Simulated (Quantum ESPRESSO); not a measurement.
# H on fcc sites of Pt(111): a series in the coverage, part 2 of 9

Aim: how the results for H on fcc sites of Pt(111) change with the coverage.

Quantum ESPRESSO 7.5; plane-wave DFT, PBE, GBRV ultrasoft pseudopotentials.

So far. Step 2 (Relaxing cell and ions of the reference):  The last row is no step: it is a fresh SCF in the final cell with a new plane-wave basis, -1 meV from the row before. The relaxed cell has a = 3.966 Å (conventional setting).

## Step 3: Self-consistent run of the reference

A bulk run at that cell gives the reference energy and levels.

ref.bulk.in

```
&control
  prefix = 'ref.bulk'
  outdir = './out'
  pseudo_dir = './pseudo'
  calculation = 'scf'
  tprnfor = .true.
/
&system
  ibrav = 0
  nat = 1
  ntyp = 1
  ecutwfc = 40
  ecutrho = 200
  occupations = 'smearing'
  smearing = 'mv'
  degauss = 0.02
/
&electrons
  conv_thr = 1e-09
  mixing_beta = 0.4
  electron_maxstep = 120
/
ATOMIC_SPECIES
  Pt  195.0840  pt_pbe_v1.4.uspp.F.UPF
CELL_PARAMETERS angstrom
  0.00000000000000 1.98285865000000 1.98285865000000
  1.98285865000000 0.00000000000000 1.98285865000000
  1.98285865000000 1.98285865000000 0.00000000000000
ATOMIC_POSITIONS crystal
  Pt  0.000000000000 0.000000000000 0.000000000000
K_POINTS automatic
  18 18 18 0 0 0
```

Run with:

```console
OMP_NUM_THREADS=1 mpirun -n 16 pw.x -nk 16 -in ref.bulk.in > ref.bulk.out
```

What it wrote:

```text
[banner, memory and clock lines left out]
Program PWSCF v.7.5 starts
[citation notice left out]

[...]
Message from routine setup:
[...]
bravais-lattice index     =            0
     lattice parameter (alat)  =       5.2991  a.u.
     unit-cell volume          =     105.2209 (a.u.)^3
     number of atoms/cell      =            1
     number of atomic types    =            1
     number of electrons       =        16.00
     number of Kohn-Sham states=           12
     kinetic-energy cutoff     =      40.0000  Ry
     charge density cutoff     =     200.0000  Ry
     scf convergence threshold =      1.0E-09
     mixing beta               =       0.4000
     number of iterations used =            8  plain     mixing
     Exchange-correlation=  SLA  PW   PBX  PBC
                           (   1   4   3   4   0   0   0)

[...]
PseudoPot. # 1 for Pt read from file:
     ./pseudo/pt_pbe_v1.4.uspp.F.UPF
     Pseudo is Ultrasoft + core correction, Zval = 16.0
     Generated by new atomic code, or converted to UPF format
     Using radial grid of  985 points,  6 beta functions with:
                l(1) =   0
                l(2) =   0
                l(3) =   1
                l(4) =   1
                l(5) =   2
                l(6) =   2
     Q(r) pseudized with  8 coefficients,  rinner =    1.300   1.300   1.300
                                                       1.300   1.300

     atomic species   valence    mass     pseudopotential
     Pt               16.00   195.08400     Pt( 1.00)

     48 Sym. Ops., with inversion, found

[...]
number of k points=   195  Marzari-Vanderbilt smearing, width (Ry)=  0.0200

     Number of k-points >= 100: set verbosity='high' to print them.

     Dense  grid:     5029 G-vectors     FFT dimensions: (  24,  24,  24)

     Smooth grid:     3647 G-vectors     FFT dimensions: (  24,  24,  24)

     Initial potential from superposition of free atoms

     starting charge      15.5000, renormalised to      16.0000

     negative rho (up, down):  1.912E-01 0.000E+00
     Starting wfcs are   12 randomized atomic wfcs

     per-process dynamical memory:    10.0 Mb

     Self-consistent Calculation

     iteration #  1     ecut=    40.00 Ry     beta= 0.40
     Davidson diagonalization with overlap
     ethr =  1.00E-02,  avg # of iterations =  4.4

     negative rho (up, down):  1.805E-01 0.000E+00

     total energy              =    -210.59338987 Ry
     estimated scf accuracy    <       0.76237894 Ry

     iteration #  2     ecut=    40.00 Ry     beta= 0.40
[...]
negative rho (up, down):  1.784E-01 0.000E+00

[...]
total energy              =    -210.69082017 Ry
     estimated scf accuracy    <       0.01970697 Ry

     iteration #  3     ecut=    40.00 Ry     beta= 0.40
[...]
negative rho (up, down):  1.773E-01 0.000E+00

[...]
total energy              =    -210.69470743 Ry
     estimated scf accuracy    <       0.00118454 Ry

     iteration #  4     ecut=    40.00 Ry     beta= 0.40
[...]
negative rho (up, down):  1.771E-01 0.000E+00

[...]
total energy              =    -210.69475459 Ry
     estimated scf accuracy    <       0.00039602 Ry

     iteration #  5     ecut=    40.00 Ry     beta= 0.40
[...]
negative rho (up, down):  1.771E-01 0.000E+00

[...]
total energy              =    -210.69484425 Ry
     estimated scf accuracy    <       0.00000123 Ry

     iteration #  6     ecut=    40.00 Ry     beta= 0.40
[...]
negative rho (up, down):  1.771E-01 0.000E+00

[...]
total energy              =    -210.69484489 Ry
     estimated scf accuracy    <       0.00000011 Ry

     iteration #  7     ecut=    40.00 Ry     beta= 0.40
[...]
negative rho (up, down):  1.771E-01 0.000E+00

[...]
total energy              =    -210.69484497 Ry
     estimated scf accuracy    <       0.00000003 Ry

     iteration #  8     ecut=    40.00 Ry     beta= 0.40
[...]
negative rho (up, down):  1.771E-01 0.000E+00

[...]
End of self-consistent calculation

     Number of k-points >= 100: set verbosity='high' to print the bands.

     the Fermi energy is    21.5908 ev

!    total energy              =    -210.69484501 Ry
     estimated scf accuracy    <          2.1E-10 Ry
     smearing contrib. (-TS)   =      -0.00050529 Ry
     internal energy E=F+TS    =    -210.69433972 Ry

     The total energy is F=E-TS. E is the sum of the following terms:
     one-electron contribution =     -22.48910163 Ry
     hartree contribution      =      25.31194848 Ry
     xc contribution           =     -56.89776276 Ry
     ewald contribution        =    -156.61942381 Ry

     convergence has been achieved in   8 iterations

     negative rho (up, down):  1.771E-01 0.000E+00

     Forces acting on atoms (cartesian axes, Ry/au):

     atom    1 type  1   force =     0.00000000    0.00000000    0.00000000

     Total force =     0.000000     Total SCF correction =     0.000000

[...]
```

It took 1.8 s on 16 MPI ranks of Arm Neoverse V2, shared host; peak memory 0.09 GiB; 27 s of CPU time.

Read from the output:

* free energy: -2866.6494 eV

## Step 4: Relaxing the ions of the reference

The free molecule gives the reference for adsorption energies.

System of this step: H₂ molecule in a box. The cell holds 2 atoms: 2 H. Cell: a = 11.000 Å, b = 11.500 Å, c = 13.000 Å, α = 90.0°, β = 90.0°, γ = 90.0°. Vacuum lies along a, b and c.

ref.gas.in

```
&control
  prefix = 'ref.gas'
  outdir = './out'
  pseudo_dir = './pseudo'
  nstep = 40
  forc_conv_thr = 0.001
  calculation = 'relax'
/
&system
  ibrav = 0
  nat = 2
  ntyp = 1
  ecutwfc = 40
  ecutrho = 200
  occupations = 'smearing'
  smearing = 'gaussian'
  degauss = 0.002
/
&electrons
  conv_thr = 1e-07
  mixing_beta = 0.4
  electron_maxstep = 120
/
&ions
/
ATOMIC_SPECIES
  H   1.0080  h_pbe_v1.4.uspp.F.UPF
CELL_PARAMETERS angstrom
  11.00000000000000 0.00000000000000 0.00000000000000
  0.00000000000000 11.50000000000000 0.00000000000000
  0.00000000000000 0.00000000000000 13.00000000000000
ATOMIC_POSITIONS crystal
  H   0.500000000000 0.500000000000 0.471153846154
  H   0.500000000000 0.500000000000 0.528846153846
K_POINTS automatic
  1 1 1 0 0 0
```

Run with:

```console
OMP_NUM_THREADS=1 mpirun -n 16 pw.x -nk 1 -in ref.gas.in > ref.gas.out
```

What it wrote:

```text
[banner, memory and clock lines left out]
Program PWSCF v.7.5 starts

          URL

     Message from routine setup:
     using ibrav=0 with symmetry is DISCOURAGED, use correct ibrav instead

     bravais-lattice index     =            0
     lattice parameter (alat)  =      20.7870  a.u.
     unit-cell volume          =   11097.6361 (a.u.)^3
     number of atoms/cell      =            2
     number of atomic types    =            1
     number of electrons       =         2.00
     number of Kohn-Sham states=            5
     kinetic-energy cutoff     =      40.0000  Ry
     charge density cutoff     =     200.0000  Ry
     scf convergence threshold =      1.0E-07
     mixing beta               =       0.4000
     number of iterations used =            8  plain     mixing
     energy convergence thresh.=      1.0E-04
     force convergence thresh. =      1.0E-03
     Exchange-correlation=  SLA  PW   PBX  PBC
                           (   1   4   3   4   0   0   0)
     nstep                     =           40

     celldm(1)=  20.786987  celldm(2)=   0.000000  celldm(3)=   0.000000
     celldm(4)=   0.000000  celldm(5)=   0.000000  celldm(6)=   0.000000

     crystal axes: (cart. coord. in units of alat)
               a(1) = (   1.000000   0.000000   0.000000 )
               a(2) = (   0.000000   1.045455   0.000000 )
               a(3) = (   0.000000   0.000000   1.181818 )

     reciprocal axes: (cart. coord. in units 2 pi/alat)
               b(1) = (  1.000000  0.000000  0.000000 )
               b(2) = (  0.000000  0.956522  0.000000 )
               b(3) = (  0.000000  0.000000  0.846154 )

     PseudoPot. # 1 for H  read from file:
     ./pseudo/h_pbe_v1.4.uspp.F.UPF
     Pseudo is Ultrasoft, Zval =  1.0
     Generated by new atomic code, or converted to UPF format
     Using radial grid of  615 points,  2 beta functions with:
                l(1) =   0
                l(2) =   0
     Q(r) pseudized with  8 coefficients,  rinner =    0.700

     atomic species   valence    mass     pseudopotential
     H                 1.00     1.00800     H ( 1.00)

      8 Sym. Ops., with inversion, found

   Cartesian axes

     site n.     atom                  positions (alat units)
         1        H      tau(   1) = (   0.5000000   0.5227273   0.5568182  )
         2        H      tau(   2) = (   0.5000000   0.5227273   0.6250000  )

     number of k points=     1  Gaussian smearing, width (Ry)=  0.0020
                       cart. coord. in units 2pi/alat
        k(    1) = (   0.0000000   0.0000000   0.0000000), wk =   2.0000000

     Dense  grid:   530123 G-vectors     FFT dimensions: (  96, 100, 120)

     Smooth grid:   379275 G-vectors     FFT dimensions: (  90,  90, 100)

     Initial potential from superposition of free atoms

     starting charge       2.0000, renormalised to       2.0000

     negative rho (up, down):  3.734E-04 0.000E+00
     Starting wfcs are    2 randomized atomic wfcs +    3 random wfcs

     per-process dynamical memory:    21.9 Mb

     Self-consistent Calculation

     iteration #  1     ecut=    40.00 Ry     beta= 0.40
     Davidson diagonalization with overlap
     ethr =  1.00E-02,  avg # of iterations =  7.0

     negative rho (up, down):  6.838E-04 0.000E+00

     total energy              =      -2.33997634 Ry
     estimated scf accuracy    <       0.11156298 Ry

     iteration #  2     ecut=    40.00 Ry     beta= 0.40
     Davidson diagonalization with overlap
     ethr =  5.58E-03,  avg # of iterations =  1.0

     negative rho (up, down):  9.467E-04 0.000E+00

     total energy              =      -2.32678332 Ry
     estimated scf accuracy    <       0.02747960 Ry

     iteration #  3     ecut=    40.00 Ry     beta= 0.40
     Davidson diagonalization with overlap
     ethr =  1.37E-03,  avg # of iterations =  2.0

     negative rho (up, down):  1.041E-03 0.000E+00

     total energy              =      -2.33005095 Ry
     estimated scf accuracy    <       0.00009308 Ry

     iteration #  4     ecut=    40.00 Ry     beta= 0.40
     Davidson diagonalization with overlap
     c_bands:  3 eigenvalues not converged
     ethr =  4.65E-06,  avg # of iterations = 20.0

     negative rho (up, down):  1.119E-03 0.000E+00

     total energy              =      -2.33004472 Ry
     estimated scf accuracy    <       0.00008326 Ry

     iteration #  5     ecut=    40.00 Ry     beta= 0.40
     Davidson diagonalization with overlap
     c_bands:  1 eigenvalues not converged
     ethr =  4.16E-06,  avg # of iterations = 20.0

     negative rho (up, down):  1.200E-03 0.000E+00

     End of self-consistent calculation

          k = 0.0000 0.0000 0.0000 ( 47391 PWs)   bands (ev):

   -10.3212  -0.2758   0.1841   0.6302   0.7317

     the Fermi energy is    -4.7948 ev

!    total energy              =      -2.33005442 Ry
     estimated scf accuracy    <       0.00000007 Ry
     smearing contrib. (-TS)   =      -0.00000000 Ry
     internal energy E=F+TS    =      -2.33005442 Ry

     The total energy is F=E-TS. E is the sum of the following terms:
     one-electron contribution =      -3.97240809 Ry
     hartree contribution      =       2.10899166 Ry
     xc contribution           =      -1.37333088 Ry
     ewald contribution        =       0.90669289 Ry

     convergence has been achieved in   5 iterations

     Forces acting on atoms (cartesian axes, Ry/au):

     atom    1 type  1   force =     0.00000000    0.00000000   -0.01656851
     atom    2 type  1   force =     0.00000000    0.00000000    0.01656851

     Total force =     0.023431     Total SCF correction =     0.000076

     BFGS Geometry Optimization
     Energy error            =      5.5E-04 Ry
     Gradient error          =      1.7E-02 Ry/Bohr

     number of scf cycles    =   1
     number of bfgs steps    =   0

     energy             new  =      -2.3300544213 Ry

     new trust radius        =       0.0165685131 bohr
     new conv_thr            =       0.0000001000 Ry

ATOMIC_POSITIONS (crystal)
H                0.5000000000        0.5000000000        0.4704794093
H                0.5000000000        0.5000000000        0.5295205907

     XML data file
     NEW-OLD atomic charge density approx. for the potential

     negative rho (up, down):  1.193E-03 0.000E+00

     per-process dynamical memory:    34.1 Mb

     Self-consistent Calculation

     iteration #  1     ecut=    40.00 Ry     beta= 0.40
     Davidson diagonalization with overlap
     c_bands:  1 eigenvalues not converged
     ethr =  1.00E-06,  avg # of iterations = 20.0

     negative rho (up, down):  1.181E-03 0.000E+00

     total energy              =      -2.33019166 Ry
     estimated scf accuracy    <       0.00007782 Ry

     iteration #  2     ecut=    40.00 Ry     beta= 0.40
     Davidson diagonalization with overlap
     ethr =  3.89E-06,  avg # of iterations = 12.0

     negative rho (up, down):  1.176E-03 0.000E+00

     total energy              =      -2.33018665 Ry
     estimated scf accuracy    <       0.00001832 Ry

     iteration #  3     ecut=    40.00 Ry     beta= 0.40
     Davidson diagonalization with overlap
     ethr =  9.16E-07,  avg # of iterations =  2.0

     negative rho (up, down):  1.175E-03 0.000E+00

     total energy              =      -2.33018869 Ry
     estimated scf accuracy    <       0.00000016 Ry

     iteration #  4     ecut=    40.00 Ry     beta= 0.40
     Davidson diagonalization with overlap
     ethr =  8.03E-09,  avg # of iterations =  2.0

     negative rho (up, down):  1.172E-03 0.000E+00

     End of self-consistent calculation

          k = 0.0000 0.0000 0.0000 ( 47391 PWs)   bands (ev):

   -10.2388  -0.2785   0.1441   0.6271   0.6751

     the Fermi energy is    -4.7819 ev

!    total energy              =      -2.33018871 Ry
     estimated scf accuracy    <       0.00000002 Ry
     smearing contrib. (-TS)   =      -0.00000000 Ry
     internal energy E=F+TS    =      -2.33018871 Ry

     The total energy is F=E-TS. E is the sum of the following terms:
     one-electron contribution =      -3.92809960 Ry
     hartree contribution      =       2.08615276 Ry
     xc contribution           =      -1.36271632 Ry
     ewald contribution        =       0.87447445 Ry

     convergence has been achieved in   4 iterations

     Forces acting on atoms (cartesian axes, Ry/au):

     atom    1 type  1   force =     0.00000000    0.00000000    0.00803632
     atom    2 type  1   force =     0.00000000    0.00000000   -0.00803632

     Total force =     0.011365     Total SCF correction =     0.000039
     Energy error            =      1.3E-04 Ry
     Gradient error          =      8.0E-03 Ry/Bohr

     number of scf cycles    =   2
     number of bfgs steps    =   1

     energy             old  =      -2.3300544213 Ry
     energy             new  =      -2.3301887063 Ry

     CASE: energy            _new < energy            _old

     new trust radius        =       0.0054115350 bohr
     new conv_thr            =       0.0000000013 Ry

ATOMIC_POSITIONS (crystal)
H                0.5000000000        0.5000000000        0.4706996909
H                0.5000000000        0.5000000000        0.5293003091

     XML data file
     NEW-OLD atomic charge density approx. for the potential

     negative rho (up, down):  1.173E-03 0.000E+00

     per-process dynamical memory:    36.2 Mb

     Self-consistent Calculation

     iteration #  1     ecut=    40.00 Ry     beta= 0.40
     Davidson diagonalization with overlap
     ethr =  1.00E-06,  avg # of iterations =  2.0

     negative rho (up, down):  1.177E-03 0.000E+00

     total energy              =      -2.33023453 Ry
     estimated scf accuracy    <       0.00000816 Ry

     iteration #  2     ecut=    40.00 Ry     beta= 0.40
     Davidson diagonalization with overlap
     ethr =  4.08E-07,  avg # of iterations =  1.0

     negative rho (up, down):  1.179E-03 0.000E+00

     total energy              =      -2.33023381 Ry
     estimated scf accuracy    <       0.00000212 Ry

     iteration #  3     ecut=    40.00 Ry     beta= 0.40
     Davidson diagonalization with overlap
     ethr =  1.06E-07,  avg # of iterations =  2.0

     negative rho (up, down):  1.180E-03 0.000E+00

     total energy              =      -2.33023410 Ry
     estimated scf accuracy    <       0.00000003 Ry

     iteration #  4     ecut=    40.00 Ry     beta= 0.40
     Davidson diagonalization with overlap
     ethr =  1.32E-09,  avg # of iterations =  2.0

     negative rho (up, down):  1.181E-03 0.000E+00

     total energy              =      -2.33023410 Ry
     estimated scf accuracy    <       0.00000004 Ry

     iteration #  5     ecut=    40.00 Ry     beta= 0.40
     Davidson diagonalization with overlap
     ethr =  1.32E-09,  avg # of iterations =  2.0

     negative rho (up, down):  1.182E-03 0.000E+00

     End of self-consistent calculation

          k = 0.0000 0.0000 0.0000 ( 47391 PWs)   bands (ev):

   -10.2668  -0.2786   0.1570   0.6265   0.6760

     the Fermi energy is    -4.7954 ev

!    total energy              =      -2.33023409 Ry
     estimated scf accuracy    <          2.0E-11 Ry
     smearing contrib. (-TS)   =      -0.00000000 Ry
     internal energy E=F+TS    =      -2.33023409 Ry

     The total energy is F=E-TS. E is the sum of the following terms:
     one-electron contribution =      -3.94251665 Ry
     hartree contribution      =       2.09364958 Ry
     xc contribution           =      -1.36620125 Ry
     ewald contribution        =       0.88483422 Ry

     convergence has been achieved in   5 iterations

     Forces acting on atoms (cartesian axes, Ry/au):

     atom    1 type  1   force =     0.00000000    0.00000000    0.00030169
     atom    2 type  1   force =     0.00000000    0.00000000   -0.00030169

     Total force =     0.000427     Total SCF correction =     0.000001
     Energy error            =      4.5E-05 Ry
     Gradient error          =      3.0E-04 Ry/Bohr

     bfgs converged in   3 scf cycles and   2 bfgs steps
     (criteria: energy <  1.0E-04 Ry, force <  1.0E-03 Ry/Bohr)

     End of BFGS Geometry Optimization

     Final energy             =      -2.3302340898 Ry

     File ./out/ref.gas.bfgs deleted, as requested
Begin final coordinates

ATOMIC_POSITIONS (crystal)
H                0.5000000000        0.5000000000        0.4706996909
H                0.5000000000        0.5000000000        0.5293003091
End final coordinates

     XML data file, charge density, pseudopotentials, collected wavefunctions

                                        0.00s GPU  (     110 calls)
```

Wall time 2 s (16 MPI ranks); peak memory 0.09 GiB.

Step by step:

| step | energy less that of the first step (eV) | largest force (eV/Å) |
| --- | --- | --- |
| 1 | 0.0000 | 0.4260 |
| 2 | -0.0018 | 0.2066 |
| 3 | -0.0024 | 0.0078 |

The relaxed structure:

```xyz
2
Lattice="11.0000 0.0000 0.0000 0.0000 11.5000 0.0000 0.0000 0.0000 13.0000" Properties=species:S:1:pos:R:3
H     5.5000    5.7500    6.1191
H     5.5000    5.7500    6.8809
```

The relaxation lowers the energy by 1 meV an atom.

Numbers from this step:

| Item | Value |
| --- | --- |
| free energy | -31.70 eV |
| Fermi energy | -4.795 eV |

[end of part 2 of 9]

[Logs are printed without paths, hosts, clocks, repeated set-up lines and the standing remarks that a program may print on its own settings, such as how far it seeks lower states.]

[Hosts, paths, dates, database ids (printed as entryN), source tags and the programs' standing remarks are cut or masked in the printed files.]

[Maps of the electrostatic potential energy from the unnamed code leave out the sawtooth potential of an applied field or a dipole correction, so their vacuum need not be flat; planar profiles and work functions include it.]
